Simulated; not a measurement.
# GePd, settings compared

Launch command:

```bash
dft run input.yaml --threads 1 --pin off --max-ram 2560MiB --backend cpu --events-out ev --progress --plain --runs-dir out
```

The input file (plane waves):

```yaml
crystal:
  lattice:
    - [3.053814, 0.0, 0.0]
    - [0.0, 3.053814, 0.0]
    - [0.0, 0.0, 3.053814]
  atoms:
    - { symbol: Ge, position: [0.0, 0.0, 0.0] }
    - { symbol: Pd, position: [0.5, 0.5, 0.5] }
  symmetry: { tolerance: 0.0003 }
kpoints:
  mp_grid: { grid: [6, 6, 6], shift: [0, 0, 0] }
magnetization:
  spin_polarized: false
scf:
  occupations: { method: fermi_dirac }
hamiltonian:
  pseudopotentials: { kind: paw }
  xc: r2scan
basis:
  ecutwfc: 500
output:
  forces: true
  stress: true
  eigenvalues: true
relax:
  max_steps: 40
  cell: {}
```

Origin of the cell: a known structure type with other elements, at an estimated volume, so it need not be a known compound.

The smearing width isn't typed, so it takes its default of 0.1 eV.

Output of this run (shortened):

```
Pseudopotentials: kind: paw
Pseudopotential: Ge, paw, valence charge 14, recommended cutoff 500 eV (meta_gga), Ge.paw
Pseudopotential: Pd, paw, valence charge 18, recommended cutoff 500 eV (meta_gga), Pd.paw
Functional definition: r2SCAN
  exchange = r2scan_x(k0 = k0, k1 = k1, a1 = a1)
  correlation = r2scan_c
Crystal: 2 atoms, lattice volume = 28.479 Å³
Basis set: ecut = 500 eV, 739 PW (Γ), exchange–correlation on 96×96×96 points (64 copies of the dense FFT grid, shifted against one another)
Bands: 20, of which v1, the nominal top of the filled ones, is band 16 counted from 1 (15 counted from 0)
Symmetry: 48 space group operations
Space group: Pm-3m (ITA 221), of the structure as read, at distance tolerance 9.2e-4 Å
[… 7 lines left out …]
Initial density: superposition of atomic densities (neutral atoms: chi_scale 0, normalization atom), corrected by the library's trained network
Functional: x = r2scan, c = r2scan; τ floored in thin density (d = 2e-4 eV/Å³)
SCF iter   1: F=—  HF=-11288.832858 eV  Δρ=1.28e-2  dr2=2.17e-2  dr2_τ=9.31e-3
SCF iter   2: F=—  HF=-11288.845019 eV  Δρ=8.06e-3  dr2=1.09e-2  dr2_τ=9.64e-4  defer=1
SCF iter   3: F=—  HF=-11288.843202 eV  Δρ=3.83e-3  dr2=2.28e-3  dr2_τ=2.60e-4  defer=1
SCF iter   4: F=—  HF=-11288.842946 eV  Δρ=1.69e-3  dr2=2.10e-4  dr2_τ=2.16e-5  defer=1
SCF iter   5: F=—  HF=-11288.842957 eV  Δρ=4.46e-4  dr2=1.64e-5  dr2_τ=2.48e-6  defer=1
SCF iter   6: F=—  HF=-11288.842957 eV  Δρ=5.82e-5  dr2=2.91e-7  dr2_τ=5.82e-8  defer=1
SCF iter   7: F=-11288.842958 eV  HF=-11288.842958 eV  Δρ=1.14e-5  dr2=1.36e-8  dr2_τ=5.29e-10
relax step   1: F+E_penalty+E_count = -11288.842958 eV  Δ(F+E_penalty+E_count) = +0.000e0 eV  max|allowed force component| = 0.0 eV/Å  Δτ_max = 0.0000 Å  P = +13.597 GPa  Ω = 28.479 Å³  (7 SC […]
relax step   2: F+E_penalty+E_count = -11288.926825 eV  Δ(F+E_penalty+E_count) = -8.387e-2 eV  max|allowed force component| = 0.0 eV/Å  Δτ_max = 0.0000 Å  P = -2.681 GPa  Ω = 31.585 Å³  energ […]
relax step   3: F+E_penalty+E_count = -11288.933126 eV  Δ(F+E_penalty+E_count) = -6.300e-3 eV  max|allowed force component| = 0.0 eV/Å  Δτ_max = 0.0000 Å  P = -0.538 GPa  Ω = 31.028 Å³  energ […]
relax step   4: F+E_penalty+E_count = -11288.933489 eV  Δ(F+E_penalty+E_count) = -3.632e-4 eV  max|allowed force component| = 0.0 eV/Å  Δτ_max = 0.0000 Å  P = -0.008 GPa  Ω = 30.900 Å³  energ […]
relax step   5: F+E_penalty+E_count = -11288.936773 eV  Δ(F+E_penalty+E_count) = -3.284e-3 eV  max|allowed force component| = 0.0 eV/Å  Δτ_max = 0.0000 Å  P = +0.041 GPa  Ω = 30.900 Å³  stress off target by 4.06e-2 GPa […]
SCF 5 converged in 7 iterations: F = -11288.936773 eV  dr2 = 3.74e-12
basis re-selected at this cell: Δ(F+E_penalty+E_count) = -3.284e-3 eV, ΔP = +0.049 GPa vs the last step (what re-selecting the basis moved, of the pressure what is left beyond the Pulay corre […]
SCF converged after 7 iterations
Free energy (F): -11288.936773 eV
Harris-Foulkes:  -11288.936773 eV  (|F-HF|=1.09e-11)
Internal energy: -11288.895512 eV  (E = F + TS)
E sigma→0 (E₀):  -11288.916142 eV
Entropy (-TS):   -0.041260 eV (-20.630 meV/atom)
Fermi energy:    16.898738 eV
--- Per-component energies (eV) ---
  E_band       = -264.818859
  E_kinetic    = 627.436451
  E_local      = -3830.535884  (includes V_loc(G=0)·N_el)
  E_nonlocal   = 636.865610
  E_hartree    = 1626.752934
  E_xc         = -229.828116
  E_vxc        = -301.729739  (∫ρ·V_xc dr)
  E_paw        = -5805.567300  (= ΣΔE_a)
  E_vpaw       = -671.704148  (= ΣTr[D̂ρ^β])
  E_aug_tail   = 0.000126  (compensation charges beyond the density's cutoff)
  E_vtau       = 21.342909  (kinetic-family band-sum trace: ∫τ·v_τ [+ j·A + Jᵃ·Aᵃ] dr)
  E_ewald      = -4312.481480
  E_core_change = -1.537852  (= ΣΔE_core)
  E_smearing   = -0.041260  (= −TS)
  Σ components = -11288.936773   (vs F -11288.936773, Δ=0.00e0)
--- Forces (eV/Å), atoms counted from 1 ---
  atom   1  Ge     0.000000    -0.000000    -0.000000
  atom   2  Pd    -0.000000     0.000000     0.000000
  max |Σ_I F_I| component: 0.0 eV/Å
--- Stress (GPa, compression-positive) ---
        0.040604      -0.000000      -0.000000
       -0.000000       0.040604      -0.000000
       -0.000000      -0.000000       0.040604
  P = ⅓ Tr σ = 0.0406 GPa (0.406 kbar)
--- Relaxed structure (4 steps of the walk, 4 accepted, 1 SCFs on fresh bases) ---
  F+E_penalty+E_count = -11288.936773 eV   max|allowed force component| = 0.0 eV/Å   (the final SCF, on the basis selected at the relaxed cell)
  cell:  # Å, volume = 30.9001 Å³
    - [3.138002, 0.0, 0.0]
    - [0.0, 3.138002, 0.0]
    - [0.0, 0.0, 3.138002]
  atoms:
    - { symbol: Ge, position: [0.0, 0.0, 0.0] }
    - { symbol: Pd, position: [0.500000, 0.500000, 0.500000] }
```

The same input was run again with these changes:

1. `basis.xc_grid` default → 2
2. `scf.initial_density.chi_scale` default → 0.1; `scf.occupations.method` fermi_dirac → methfessel_paxton; `scf.occupations.width` default → 0.01
3. `magnetization` { spin_polarized: false } → { spin_polarized: true } (starts: flip); `hamiltonian.xc` r2scan → revpbe; typed moments: none
4. `scf.convergence.dr2_threshold` default → 1.0e-05; `hamiltonian.hubbard` default → { sites: [{ species: Pd, l: d, u_eff: 4.0 }], double_counting: amf }; `scf.algorithm` default → direct_min

```csv
run,end,SCF iterations,volume (Å³/atom),max force component (eV/Å),moment (μB),ΔE(σ→0) (meV/atom)
base,converged,35,15.45,0.000,–,0
1,converged,35,15.45,0.000,–,0.00
2,converged,58,15.37,0.000,–,1.91
3,converged,37,16.29,0.000,0.00,–
4,converged,21,15.44,0.000,–,–
```

Energies are compared only where functional, datasets, charge and starting cell are the same.

Not properties of the system: run 4 (too coarse or loose: `scf.convergence.dr2_threshold` = 1.0e-05).

Caveats of the base run: the k mesh is coarse if the cell is a metal; the relaxation held the start's symmetry, so the end may be a saddle point.

Run 3: forces of this functional can be a tenth off on datasets made under PBE; spin is on but no moment was typed.
Run 4: the SCF threshold is loose for forces.

The base run took 11 s of wall time on 1 CPU thread(s) of a shared host, from the program's own first density.
